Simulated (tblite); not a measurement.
**GFN2-xTB (tblite) on LiF: a test of settings**

Which settings matter? One reference run, then one change at a time; some changes are unwise on purpose.

Computed with tblite 0.8.0 (GFN2-xTB (tblite), atoms fixed, no spin polarisation, unless a step's input says otherwise).

### 1 Starting point

The structure is hexagonal, space group P-6m2 (No. 187). The conventional cell has a = 3.086 Å, b = 3.086 Å, c = 24.600 Å, α = 90.00°, β = 90.00°, γ = 120.00°. Li (site symmetry -6m2) has 3 F at 1.78 Å as nearest neighbours. F (site symmetry -6m2) is surrounded by 3 Li at 1.78 Å.

As a file:

```xyz
2
Lattice="3.0860 0.0000 0.0000 -1.5430 2.6726 0.0000 0.0000 0.0000 24.6000" Properties=species:S:1:pos:R:3 pbc="T T T"
Li    0.0000    1.7817    8.2000
F     1.5430    0.8909    8.2000
```

The cell holds a single layer (honeycomb monolayer) with vacuum along c; the form is built, and need not be the compound's stable one.

### 2 The reference run

Input file run.py:

```python
import json
from ase import Atoms
from ase.build import make_supercell
from ase.units import Bohr, GPa, Hartree
from tblite.interface import Calculator

atoms = Atoms(['Li', 'F'],
              cell=[[3.086042, 0.0, 0.0], [-1.543021, 2.67259077, 0.0], [0.0, 0.0, 24.6]],
              scaled_positions=[[0.333333333, 0.666666667, 0.333333333], [0.666666667, 0.333333333, 0.333333333]],
              pbc=True)
cluster = make_supercell(atoms, [[4, 0, 0], [0, 4, 0], [0, 0, 1]])
calc = Calculator('GFN2-xTB', cluster.numbers, cluster.positions / Bohr, lattice=cluster.cell[:] / Bohr, periodic=cluster.pbc)
calc.set('temperature', 0.02 / Hartree)
calc.set('max-iter', 150)
res = calc.singlepoint()
levels = res.get('orbital-energies') * Hartree
nv = round(res.get('orbital-occupations').sum() / 2)
cells = len(cluster) // len(atoms)
out = {'energy_per_cell': res.get('energy') * Hartree / cells, 'homo': levels[nv - 1], 'lumo': levels[nv],
       'stress': (-res.get('virial') * Hartree / cluster.get_volume() / GPa).tolist(), 'charges': res.get('charges')[:len(atoms)].tolist(), 'electrons': 2 * nv / cells}
json.dump(out, open('results.json', 'w'))
for key, value in out.items():
    print(key, value)
```

Launch:

```bash
$ python run.py
```

Output:

```text
------------------------------------------------------------
  cycle        total energy    energy error   density error
------------------------------------------------------------
      1     -82.00509823078  -8.2192533E+01   3.2292358E-01
      2     -82.14349559787  -1.3839737E-01   1.7461834E-01
      3     -82.25782047796  -1.1432488E-01   1.0910339E-01
      4     -82.23002665688   2.7793821E-02   2.2227598E-01
      5     -82.25822189584  -2.8195239E-02   2.5328253E-02
      6     -82.25862702025  -4.0512441E-04   1.1021521E-02
      7     -82.25871048659  -8.3466342E-05   6.1918726E-04
      8     -82.25871053288  -4.6281869E-08   8.5632817E-04
      9     -82.25871081381  -2.8093127E-07   4.2401820E-04
     10     -82.25871091029  -9.6478260E-08   3.0588099E-05
     11     -82.25871091080  -5.1011284E-10   9.9793255E-07
------------------------------------------------------------

 total:                                   0.644 sec
energy_per_cell -139.89834602878167
homo -11.625178543613812
lumo -4.231120397928446
stress [[-0.05798615986004455, -0.00013327637933289722, 2.0757357709579698e-17], [-0.00013327637933290072, -0.058140056052839464, -1.6910471091203965e-17], [2.0757357709579698e-17, -1.6910471091203965e-17, 0.6844897253190594]]
charges [0.6055664239270708, -0.605564604019786]
electrons 8.0
```

Wall time 1.7 s (1 thread of Arm Neoverse N1, shared host); peak memory 0.092 GiB.

Gap 7.39 eV. The 32 atoms of the cluster fold only a few k-points onto the zone centre, so gap and energy may not be converged in the cluster's size.

### 3 Change: temperature = 0.1

run.py: that of step 2 with these lines changed.

```diff
@@ -12,3 +12,3 @@
 calc = Calculator('GFN2-xTB', cluster.numbers, cluster.positions / Bohr, lattice=cluster.cell[:] / Bohr, periodic=cluster.pbc)
-calc.set('temperature', 0.02 / Hartree)
+calc.set('temperature', 0.1 / Hartree)
 calc.set('max-iter', 150)
```

Launch:

```bash
$ python run.py
```

Output:

```text
------------------------------------------------------------
  cycle        total energy    energy error   density error
------------------------------------------------------------
      1     -82.00509823078  -8.2192533E+01   3.2292358E-01
      2     -82.14349559787  -1.3839737E-01   1.7461834E-01
      3     -82.25782047796  -1.1432488E-01   1.0910339E-01
      4     -82.23002665688   2.7793821E-02   2.2227598E-01
      5     -82.25822189584  -2.8195239E-02   2.5328253E-02
      6     -82.25862702025  -4.0512441E-04   1.1021521E-02
      7     -82.25871048659  -8.3466342E-05   6.1918726E-04
      8     -82.25871053288  -4.6281855E-08   8.5632817E-04
      9     -82.25871081381  -2.8093129E-07   4.2401820E-04
     10     -82.25871091029  -9.6478232E-08   3.0588099E-05
     11     -82.25871091080  -5.1015547E-10   9.9793255E-07
------------------------------------------------------------

 total:                                   0.641 sec
energy_per_cell -139.89834602878173
homo -11.625178543613869
lumo -4.2311203979284295
stress [[-0.05798615986004545, -0.00013327637933335844, -2.714150928011886e-16], [-0.0001332763793333434, -0.05814005605283563, -1.0076114049840472e-16], [-2.714150928011886e-16, -1.0076114049840472e-16, 0.684489725319059]]
charges [0.6055664239270715, -0.6055646040197913]
electrons 8.0
```

It took 1.8 s on 1 thread of Arm Neoverse N1, shared host; peak memory 0.092 GiB.

Against the reference run the gap moves by 0.00 eV and the energy by 0.0 meV/atom.

### 4 Change: accuracy = 10.0

run.py: that of step 3 with these lines changed.

```diff
@@ -12,4 +12,5 @@
 calc = Calculator('GFN2-xTB', cluster.numbers, cluster.positions / Bohr, lattice=cluster.cell[:] / Bohr, periodic=cluster.pbc)
-calc.set('temperature', 0.1 / Hartree)
+calc.set('temperature', 0.02 / Hartree)
 calc.set('max-iter', 150)
+calc.set('accuracy', 10.0)
 res = calc.singlepoint()
```

Launch:

```bash
$ python run.py
```

Output:

```text
------------------------------------------------------------
  cycle        total energy    energy error   density error
------------------------------------------------------------
      1     -82.00509823078  -8.2192533E+01   3.2292358E-01
      2     -82.14349559787  -1.3839737E-01   1.7461834E-01
      3     -82.25782047796  -1.1432488E-01   1.0910339E-01
      4     -82.23002665688   2.7793821E-02   2.2227598E-01
      5     -82.25822189584  -2.8195239E-02   2.5328253E-02
      6     -82.25862702025  -4.0512441E-04   1.1021521E-02
      7     -82.25871048659  -8.3466342E-05   6.1918726E-04
      8     -82.25871053288  -4.6281869E-08   8.5632817E-04
      9     -82.25871081381  -2.8093127E-07   4.2401820E-04
     10     -82.25871091029  -9.6478260E-08   3.0588099E-05
------------------------------------------------------------

 total:                                   0.631 sec
energy_per_cell -139.89834602791413
homo -11.625259353919981
lumo -4.231068222925963
stress [[-0.05798299702369047, -0.00013327886278083497, 1.853315392641781e-16], [-0.00013327886278080106, -0.058136896110649657, -2.7276275424910743e-16], [1.853315392641781e-16, -2.7276275424910743e-16, 0.6845015858091412]]
charges [0.6055724033757854, -0.6055705840502466]
electrons 8.0
```

Wall time 1.7 s (1 thread of Arm Neoverse N1, shared host); peak memory 0.092 GiB.

Against the reference run the gap moves by 0.00 eV and the energy by 0.0 meV/atom.

### 5 Change: temperature = 0.001

run.py: that of step 4 with these lines changed.

```diff
@@ -12,5 +12,4 @@
 calc = Calculator('GFN2-xTB', cluster.numbers, cluster.positions / Bohr, lattice=cluster.cell[:] / Bohr, periodic=cluster.pbc)
-calc.set('temperature', 0.02 / Hartree)
+calc.set('temperature', 0.001 / Hartree)
 calc.set('max-iter', 150)
-calc.set('accuracy', 10.0)
 res = calc.singlepoint()
```

Launch:

```bash
$ python run.py
```

Output:

```text
------------------------------------------------------------
  cycle        total energy    energy error   density error
------------------------------------------------------------
      1     -82.00509823078  -8.2192533E+01   3.2292358E-01
      2     -82.14349559787  -1.3839737E-01   1.7461834E-01
      3     -82.25782047796  -1.1432488E-01   1.0910339E-01
      4     -82.23002665688   2.7793821E-02   2.2227598E-01
      5     -82.25822189584  -2.8195239E-02   2.5328253E-02
      6     -82.25862702025  -4.0512441E-04   1.1021521E-02
      7     -82.25871048659  -8.3466342E-05   6.1918726E-04
      8     -82.25871053288  -4.6281869E-08   8.5632817E-04
      9     -82.25871081381  -2.8093127E-07   4.2401820E-04
     10     -82.25871091029  -9.6478260E-08   3.0588099E-05
     11     -82.25871091080  -5.1011284E-10   9.9793255E-07
------------------------------------------------------------

 total:                                   0.641 sec
energy_per_cell -139.89834602878167
homo -11.625178543613812
lumo -4.231120397928446
stress [[-0.05798615986004455, -0.00013327637933289722, 2.0757357709579698e-17], [-0.00013327637933290072, -0.058140056052839464, -1.6910471091203965e-17], [2.0757357709579698e-17, -1.6910471091203965e-17, 0.6844897253190594]]
charges [0.6055664239270708, -0.605564604019786]
electrons 8.0
```

Wall time 1.7 s (1 thread of Arm Neoverse N1, shared host); peak memory 0.092 GiB.

Against the reference run the gap moves by 0.00 eV and the energy by 0.0 meV/atom.

### 6 Change: charge = 2.0

run.py: that of step 5 with these lines changed.

```diff
@@ -11,4 +11,4 @@
 cluster = make_supercell(atoms, [[4, 0, 0], [0, 4, 0], [0, 0, 1]])
-calc = Calculator('GFN2-xTB', cluster.numbers, cluster.positions / Bohr, lattice=cluster.cell[:] / Bohr, periodic=cluster.pbc)
-calc.set('temperature', 0.001 / Hartree)
+calc = Calculator('GFN2-xTB', cluster.numbers, cluster.positions / Bohr, lattice=cluster.cell[:] / Bohr, charge=2.0, periodic=cluster.pbc)
+calc.set('temperature', 0.02 / Hartree)
 calc.set('max-iter', 150)
```

Launch:

```bash
$ python run.py
```

Output:

```text
------------------------------------------------------------
  cycle        total energy    energy error   density error
------------------------------------------------------------
      1     -80.94798787999  -8.1135423E+01   3.2303729E-01
      2     -81.08276169018  -1.3477381E-01   1.7104548E-01
      3     -81.19066971972  -1.0790803E-01   9.5369360E-02
      4     -81.15245193218   3.8217788E-02   2.0800751E-01
      5     -80.31495084214   8.3750109E-01   1.3871292E-01
      6     -80.81010639107  -4.9515555E-01   9.1888334E-02
      7     -80.83577719871  -2.5670808E-02   8.4566167E-02
      8     -80.95505266181  -1.1927546E-01   7.1306937E-02
      9     -80.80664340644   1.4840926E-01   8.1713361E-02
     10     -81.13769474864  -3.3105134E-01   3.6146588E-02
     11     -81.16683875726  -2.9144009E-02   2.7456075E-02
     12     -81.17165231299  -4.8135557E-03   2.2831165E-02
     13     -81.18329272404  -1.1640411E-02   1.8267541E-02
     14     -81.18765715940  -4.3644354E-03   1.3524164E-02
     15     -81.18847724009  -8.2008069E-04   1.2010387E-02
     16     -81.18366578710   4.8114530E-03   1.2813577E-02
     17     -81.19004286706  -6.3770800E-03   7.4132965E-03
     18     -81.19027734444  -2.3447739E-04   5.4300179E-03
     19     -81.19056280654  -2.8546209E-04   4.2773594E-03
     20     -81.19073742674  -1.7462020E-04   2.4501301E-03
     21     -81.19062550632   1.1192042E-04   2.6413782E-03
     22     -81.19084924002  -2.2373370E-04   1.8394092E-03
     23     -81.19082001855   2.9221469E-05   1.8723633E-03
     24     -81.19091057619  -9.0557637E-05   1.4815045E-03
     25     -81.19092898527  -1.8409077E-05   1.3680693E-03
     26     -81.19099742954  -6.8444271E-05   7.9098152E-04
     27     -81.19100039711  -2.9675698E-06   7.4745119E-04
     28     -81.19100122530  -8.2818910E-07   7.2083843E-04
     29     -81.19101195155  -1.0726256E-05   5.1945033E-04
     30     -81.19101477842  -2.8268635E-06   4.5287970E-04
     31     -81.19102146749  -6.6890696E-06   2.3476791E-04
     32     -81.19102298566  -1.5181745E-06   1.5408864E-04
     33     -81.19102358715  -6.0149235E-07   1.0631710E-04
     34     -81.19102378150  -1.9435126E-07   8.5153434E-05
     35     -81.19102408823  -3.0672136E-07   2.8958200E-05
     36     -81.19102410368  -1.5454390E-08   2.5052052E-05
     37     -81.19102413143  -2.7745912E-08   5.8406554E-06
------------------------------------------------------------

 total:                                   0.756 sec
energy_per_cell -138.08251870962087
homo -17.51641231184127
lumo -17.516412252409474
stress [[0.27383698806305284, -0.00014947421605475864, 1.1861815883534556e-16], [-0.0001494742160547509, 0.2736643888296155, -1.583769459484811e-16], [1.1861815883534556e-16, -1.583769459484811e-16, 0.6151543173776728]]
charges [0.6400204929494187, -0.5150457221931981]
electrons 7.875
```

It took 1.8 s on 1 thread of Arm Neoverse N1, shared host; peak memory 0.092 GiB.

A charged periodic cell is another system, so nothing is compared.

### 7 Change: cluster = 1x1x1

run.py: that of step 6 with these lines changed.

```diff
@@ -10,4 +10,4 @@
               pbc=True)
-cluster = make_supercell(atoms, [[4, 0, 0], [0, 4, 0], [0, 0, 1]])
-calc = Calculator('GFN2-xTB', cluster.numbers, cluster.positions / Bohr, lattice=cluster.cell[:] / Bohr, charge=2.0, periodic=cluster.pbc)
+cluster = make_supercell(atoms, [[1, 0, 0], [0, 1, 0], [0, 0, 1]])
+calc = Calculator('GFN2-xTB', cluster.numbers, cluster.positions / Bohr, lattice=cluster.cell[:] / Bohr, periodic=cluster.pbc)
 calc.set('temperature', 0.02 / Hartree)
```

Launch:

```bash
$ python run.py
```

Output:

```text
------------------------------------------------------------
  cycle        total energy    energy error   density error
------------------------------------------------------------
      1     -5.076775386781  -5.0884901E+00   3.1007704E-01
      2     -5.086927042240  -1.0151655E-02   2.3652520E-01
      3     -5.094072265702  -7.1452235E-03   2.3349481E-01
      4     -5.082015278322   1.2056987E-02   1.2139757E+00
      5     -5.094435274683  -1.2419996E-02   6.4392840E-02
      6     -5.094485642955  -5.0368272E-05   3.8098105E-02
      7     -5.094510518222  -2.4875267E-05   6.8017364E-03
      8     -5.094511362641  -8.4441967E-07   1.5193309E-03
      9     -5.094511409114  -4.6472707E-08   6.8257581E-04
     10     -5.094511409353  -2.3923885E-10   4.3755273E-04
     11     -5.094511414032  -4.6792028E-09   3.1463579E-05
     12     -5.094511414051  -1.8591351E-11   2.5429016E-06
------------------------------------------------------------

 total:                                   0.079 sec
energy_per_cell -138.62871669328896
homo -10.594067729857006
lumo -2.995715879893374
stress [[0.04826031687773633, -0.00020043781958946022, -2.2664403178475127e-15], [-0.00020043781958954261, 0.04802886798295593, 1.5832547472290152e-15], [-2.2664403178475127e-15, 1.5832547472290152e-15, 0.8043350226498528]]
charges [0.7111183318952669, -0.7111183318952701]
electrons 8.0
```

It took 1.1 s on 1 thread of Arm Neoverse N1, shared host; peak memory 0.091 GiB.

Against the reference run the gap moves by +0.20 eV and the energy by +634.8 meV/atom. One cell at the zone centre alone can't describe the crystal.

### 8 Change: cluster = 5x5x1

run.py: that of step 7 with these lines changed.

```diff
@@ -10,3 +10,3 @@
               pbc=True)
-cluster = make_supercell(atoms, [[1, 0, 0], [0, 1, 0], [0, 0, 1]])
+cluster = make_supercell(atoms, [[5, 0, 0], [0, 5, 0], [0, 0, 1]])
 calc = Calculator('GFN2-xTB', cluster.numbers, cluster.positions / Bohr, lattice=cluster.cell[:] / Bohr, periodic=cluster.pbc)
```

Launch:

```bash
$ python run.py
```

Output:

```text
------------------------------------------------------------
  cycle        total energy    energy error   density error
------------------------------------------------------------
      1     -128.1351104634  -1.2842798E+02   3.4286880E-01
      2     -128.3544735395  -2.1936308E-01   1.8177600E-01
      3     -128.5378516923  -1.8337815E-01   1.1801226E-01
      4     -128.4929832151   4.4868477E-02   2.4806193E-01
      5     -128.5377753867  -4.4792172E-02   3.2480819E-02
      6     -128.5386251967  -8.4980995E-04   1.4040505E-02
      7     -128.5387952497  -1.7005300E-04   1.4504294E-03
      8     -128.5387969667  -1.7170074E-06   9.8658964E-04
      9     -128.5387973685  -4.0180669E-07   5.6928331E-04
     10     -128.5387975868  -2.1826872E-07   5.1988705E-05
     11     -128.5387975886  -1.8696653E-09   1.2220635E-06
------------------------------------------------------------

 total:                                   1.106 sec
energy_per_cell -139.90875361170495
homo -11.595185400101972
lumo -4.220623728981062
stress [[-0.05712026980951689, -8.096435783547075e-05, 1.4176667420733737e-16], [-8.096435783542493e-05, -0.05721376133720505, 9.790161708172307e-17], [1.4176667420733737e-16, 9.790161708172307e-17, 0.6862671119834959]]
charges [0.605258743937483, -0.6052575599350962]
electrons 8.0
```

It took 2.1 s on 1 thread of Arm Neoverse N1, shared host; peak memory 0.095 GiB.

Against the reference run the gap moves by -0.02 eV and the energy by -5.2 meV/atom. Another cluster folds other k-points onto the zone centre, and changes which images the real-space sums reach.

### 9 Results

| change | ends | gap (eV) | energy (meV/atom) | pressure (GPa) | time |
| --- | --- | --- | --- | --- | --- |
| none | converged | 7.39 | 0 | – | 1.7 s |
| temperature = 0.1 | converged | 0.00 | 0.0 | – | 1.8 s |
| accuracy = 10.0 | converged | 0.00 | 0.0 | – | 1.7 s |
| temperature = 0.001 | converged | 0.00 | 0.0 | – | 1.7 s |
| charge = 2.0 | converged | – | – | – | 1.8 s |
| cluster = 1x1x1 | converged | +0.20 | +634.8 | – | 1.1 s |
| cluster = 5x5x1 | converged | -0.02 | -5.2 | – | 2.1 s |

The first row holds values, the others changes from it. Keys are the program's: temperature in eV (tblite) or K (CP2K), cutoffs in Ry, CUTOFP in Å. Among the numerical settings, cluster = 1x1x1 moves the energy most (+634.8 meV/atom). The changed runs test settings; they are no properties of the crystal.
